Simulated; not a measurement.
# InCuSe2: starts and ends of a spin-polarised SCF

Method: DFT r2SCAN, PAW, plane waves, scalar-relativistic.

## 1. The system as given

Symmetry: I-42d, No. 122, tetragonal system. The conventional cell has a = 5.773 Å, b = 5.773 Å, c = 11.550 Å, α = 90.00°, β = 90.00°, γ = 90.00°. In (site symmetry -4) is surrounded by 4 Se at 2.60 Å. Around Cu (site symmetry -4) lie 4 Se at 2.40 Å. Around Se (site symmetry 2) lie 2 Cu at 2.40 Å and 2 In at 2.60 Å.

As a file:

```
In Cu Se
1.0
    -2.88650    2.88650    5.77500
     2.88650   -2.88650    5.77500
     2.88650    2.88650   -5.77500
In Cu Se
2 2 4
Direct
  0.50000 0.50000 0.00000
  0.25000 0.75000 0.50000
  0.00000 0.00000 0.00000
  0.75000 0.25000 0.50000
  0.37500 0.34500 0.47000
  0.65500 0.12500 0.03000
  0.87500 0.90500 0.53000
  0.09500 0.62500 0.97000
```

A label like Se8 gives the atom's place in the input file.

The first starts: parallel moments, plain SCF; opposed moments +-, plain SCF; no spin polarisation; spin on, no moments given (the program may seed its own), plain SCF. Further starts follow from what these give.

“Plain SCF” means no search for lower states. 

Site moments are integrals over atomic spheres and don't add up to the total.

## 2. Parallel moments, plain SCF

input.yaml

```yaml
crystal:
  lattice:
    - [-2.8865, 2.8865, 5.775]
    - [2.8865, -2.8865, 5.775]
    - [2.8865, 2.8865, -5.775]
  atoms:
    - { symbol: In, position: [0.5, 0.5, 0.0] }
    - { symbol: In, position: [0.25, 0.75, 0.5] }
    - { symbol: Cu, position: [0.0, 0.0, 0.0], spin: 1.0 }
    - { symbol: Cu, position: [0.75, 0.25, 0.5], spin: 1.0 }
    - { symbol: Se, position: [0.375, 0.345, 0.47] }
    - { symbol: Se, position: [0.655, 0.125, 0.03] }
    - { symbol: Se, position: [0.875, 0.905, 0.53] }
    - { symbol: Se, position: [0.095, 0.625, 0.97] }
magnetization:
  spin_polarized: true
hamiltonian:
  xc: r2scan
  pseudopotentials: { kind: paw }
basis:
  ecutwfc: 500
kpoints:
  mp_grid: { grid: [4, 4, 5] }
scf:
  occupations: { method: fermi_dirac, width: 0.1 }
  lower_state_search: "off"
output:
  forces: true
  stress: true
```

Launch:

```sh
dft run input.yaml --threads 2 --pin off --max-ram 5120MiB --backend cpu --events-out ev --progress --plain --runs-dir out
```

Q: Estimate wall time and peak memory on 2 threads of Intel Xeon at 2.50GHz (Skylake/Cascade Lake), shared host.

About 4.8 min, with a peak of 1.5 GiB.
